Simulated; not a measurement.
# Relaxing TiAg₃

Method: DFT PBE, scalar-relativistic, plane waves, PAW. Cutoff 420 eV, Γ-centred k mesh, Gaussian smearing, no spin polarisation in the final step.

The start puts TiAg₃ on the BiF3 (D0_3) structure type (Fm-3m, No. 225), with Ti in place of Bi, Ag in place of F, at a guessed volume.

```xyz
4
Lattice="0.0000 3.4705 3.4705 3.4705 0.0000 3.4705 3.4705 3.4705 0.0000" Properties=species:S:1:pos:R:3 pbc="T T T"
Ti    0.0000    0.0000    0.0000
Ag    3.4705    3.4705    3.4705
Ag    1.7352    1.7352    1.7352
Ag    5.2057    5.2057    5.2057
```

Steps on the 4×4×4 mesh (4 atoms). 5 of 5 steps are shown, and the free energy counts from the last. Trial steps that were taken back and renewals of the plane-wave basis can be among the rows.

```
step  ΔF (meV/atom) V (Å³/atom) P (GPa)
   1          154.9        20.90   -11.78
   2            4.6        17.99    -3.08
   3            0.3        17.15     1.81
   4           -1.1        17.45    -0.12
   5            0.0        17.45    -0.12
```

A final relaxation ran on a 12×12×12 mesh. The relaxed crystal, Fm-3m (No. 225):

Space group Fm-3m (No. 225). a = 6.531 Å, b = 6.531 Å, c = 6.531 Å, α = 90.00°, β = 90.00°, γ = 90.00°
| atom | site | symmetry | x | y | z |
| --- | --- | --- | --- | --- | --- |
| Ti | 4a | m-3m | 0.0000 | 0.0000 | 0.0000 |
| Ag | 4b | m-3m | 0.5000 | 0.0000 | 0.0000 |
| Ag | 8c | -43m | 0.2500 | 0.7500 | 0.7500 |

```
Volume per atom          : 17.41 Å³
Density                  : 8.86 g/cm³
Energy over the elements : 0.10 eV/atom
Gap on the 12×12×12 mesh : 0 eV (a metal)
```

Energies over the elements count from the elements' standard structures at the same level, with no empirical corrections.

The final run used a 12×12×12 mesh on its 4-atom cell and 0.10 eV smearing. The k mesh leaves about 4 meV/atom of noise in metals.

A structure relaxed within its symmetry needn't be a true minimum.

Cost: 3 runs of about 0.8 core-minutes in all, on Arm Neoverse V2 (shared hosts).